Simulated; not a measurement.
ZnAs, settings compared

The input file (plane waves):

```yaml
crystal:
  lattice:
    - [0.0, 2.658307, 2.658307]
    - [2.658307, 0.0, 2.658307]
    - [2.658307, 2.658307, 0.0]
  atoms:
    - { symbol: Zn, position: [0.5, 0.5, 0.5] }
    - { symbol: As, position: [0.0, 0.0, 0.0] }
  symmetry: { tolerance: 0.0003 }
kpoints:
  mp_grid: { grid: [6, 6, 6], shift: [0, 0, 0] }
magnetization:
  spin_polarized: false
scf:
  occupations: { method: fermi_dirac }
hamiltonian:
  pseudopotentials: { kind: paw }
  xc: r2scan
basis:
  ecutwfc: 500
output:
  forces: true
  stress: true
  eigenvalues: true
```

The command:

```bash
dft run input.yaml --threads 1 --pin off --max-ram 2560MiB --backend cpu --events-out ev --progress --plain --runs-dir out
```

Origin of the cell: a known structure type with other elements, at an estimated volume, so it need not be a known compound.

The smearing width isn't typed, so it takes its default of 0.1 eV.

Output of this run (shortened):

```
Pseudopotentials: kind: paw
Pseudopotential: Zn, paw, valence charge 12, recommended cutoff 500 eV (meta_gga), Zn.paw
Pseudopotential: As, paw, valence charge 15, recommended cutoff 500 eV (meta_gga), As.paw
Functional definition: r2SCAN
  exchange = r2scan_x(k0 = k0, k1 = k1, a1 = a1)
  correlation = r2scan_c
Crystal: 2 atoms, lattice volume = 37.570 Å³
Basis set: ecut = 500 eV, 941 PW (Γ), exchange–correlation on 120×120×120 points (64 copies of the dense FFT grid, shifted against one another)
Bands: 18, of which v1, the nominal top of the filled ones, is band 14 counted from 1 (13 counted from 0)
Symmetry: 48 space group operations
Space group: Fm-3m (ITA 225), of the structure as read, at distance tolerance 1.0e-3 Å
[… 7 lines left out …]
Initial density: superposition of atomic densities (neutral atoms: chi_scale 0, normalization atom), corrected by the library's trained network
Functional: x = r2scan, c = r2scan; τ floored in thin density (d = 2e-4 eV/Å³)
SCF iter   1: F=—  HF=-8190.120546 eV  Δρ=1.57e-2  dr2=4.26e-2  dr2_τ=1.76e-3
SCF iter   2: F=—  HF=-8190.124495 eV  Δρ=2.64e-3  dr2=2.32e-3  dr2_τ=1.83e-4
SCF iter   3: F=—  HF=-8190.123611 eV  Δρ=3.64e-3  dr2=2.74e-3  dr2_τ=1.14e-5
SCF iter   4: F=—  HF=-8190.123445 eV  Δρ=1.27e-3  dr2=5.08e-4  dr2_τ=4.48e-6
SCF iter   5: F=—  HF=-8190.123349 eV  Δρ=3.87e-4  dr2=7.57e-5  dr2_τ=6.99e-7
SCF iter   6: F=—  HF=-8190.123364 eV  Δρ=1.43e-4  dr2=9.39e-6  dr2_τ=3.83e-8
SCF iter   7: F=—  HF=-8190.123365 eV  Δρ=1.36e-5  dr2=5.49e-8  dr2_τ=2.99e-9
SCF iter   8: F=-8190.123365 eV  HF=-8190.123365 eV  Δρ=4.25e-6  dr2=8.13e-9  dr2_τ=4.43e-11
SCF 1 converged in 8 iterations: F = -8190.123365 eV  dr2 = 8.13e-9
SCF converged after 8 iterations
Free energy (F): -8190.123365 eV
Harris-Foulkes:  -8190.123365 eV  (|F-HF|=2.53e-9)
Internal energy: -8190.081663 eV  (E = F + TS)
E sigma→0 (E₀):  -8190.102514 eV
Entropy (-TS):   -0.041702 eV (-20.851 meV/atom)
Fermi energy:    9.555535 eV
--- Per-component energies (eV) ---
  E_band       = -208.283544
  E_kinetic    = 232.191102
  E_local      = -3232.289629  (includes V_loc(G=0)·N_el)
  E_nonlocal   = -54.067879
  E_hartree    = 1581.494579
  E_xc         = -197.545270
  E_vxc        = -137.187439  (∫ρ·V_xc dr)
  E_paw        = -3695.886854  (= ΣΔE_a)
  E_vpaw       = -187.278354  (= ΣTr[D̂ρ^β])
  E_aug_tail   = -0.000054  (compensation charges beyond the density's cutoff)
  E_vtau       = 7.363385  (kinetic-family band-sum trace: ∫τ·v_τ [+ j·A + Jᵃ·Aᵃ] dr)
  E_ewald      = -2822.337631
  E_core_change = -1.640026  (= ΣΔE_core)
  E_smearing   = -0.041702  (= −TS)
  Σ components = -8190.123365   (vs F -8190.123365, Δ=0.00e0)
--- Forces (eV/Å), atoms counted from 1 ---
  atom   1  Zn     0.000000    -0.000000    -0.000000
  atom   2  As    -0.000000     0.000000     0.000000
  max |Σ_I F_I| component: 0.0 eV/Å
--- Stress (GPa, compression-positive) ---
       -3.482947       0.000000       0.000000
        0.000000      -3.482947       0.000000
        0.000000      -0.000000      -3.482947
  P = ⅓ Tr σ = -3.4829 GPa (-34.829 kbar)
```

The same input was run again with these changes:

1. `kpoints.mp_grid.grid` [6, 6, 6] → [8, 8, 8]; `accuracy` default → low
2. `basis.ecutwfc` 500 → "350 eV"; `scf.occupations.method` fermi_dirac → tetrahedron_uncorrected
3. `scf.mixing.algorithm` default → broyden; `scf.mixing.beta` default → 0.3; `accuracy` default → medium
4. `scf.convergence.dr2_threshold` default → 1.0e-09; `scf.n_extra_bands` default → 16

```json
{"run": "base", "end": "converged", "SCF iterations": "8", "P (GPa)": "-3.48", "max force component (eV/Å)": "0.000", "gap on mesh (eV)": "–", "moment (μB)": "–", "ΔE(σ→0) (meV/atom)": "0"}
{"run": "1", "end": "converged", "SCF iterations": "8", "P (GPa)": "-3.64", "max force component (eV/Å)": "0.000", "gap on mesh (eV)": "–", "moment (μB)": "–", "ΔE(σ→0) (meV/atom)": "11.82"}
{"run": "2", "end": "converged", "SCF iterations": "8", "P (GPa)": "-2.45", "max force component (eV/Å)": "0.000", "gap on mesh (eV)": "–", "moment (μB)": "–", "ΔE(σ→0) (meV/atom)": "130.57"}
{"run": "3", "end": "converged", "SCF iterations": "10", "P (GPa)": "-3.48", "max force component (eV/Å)": "0.000", "gap on mesh (eV)": "–", "moment (μB)": "–", "ΔE(σ→0) (meV/atom)": "0.00"}
{"run": "4", "end": "converged", "SCF iterations": "9", "P (GPa)": "-3.48", "max force component (eV/Å)": "0.000", "gap on mesh (eV)": "–", "moment (μB)": "–", "ΔE(σ→0) (meV/atom)": "0.00"}
```

Energies are compared only where functional, datasets, charge and starting cell are the same.

Not properties of the system: run 1 (too coarse or loose: `accuracy` = low), run 2 (too coarse or loose: `basis.ecutwfc` = "350 eV").

Caveats of the base run: no moments, though an odd count or open d shells may carry them; the k mesh is coarse if the cell is a metal.

Run 2: the cutoff lies below the datasets' advice.

The base run took 2.4 s of wall time on 1 CPU thread(s) of a shared host, from the program's own first density.
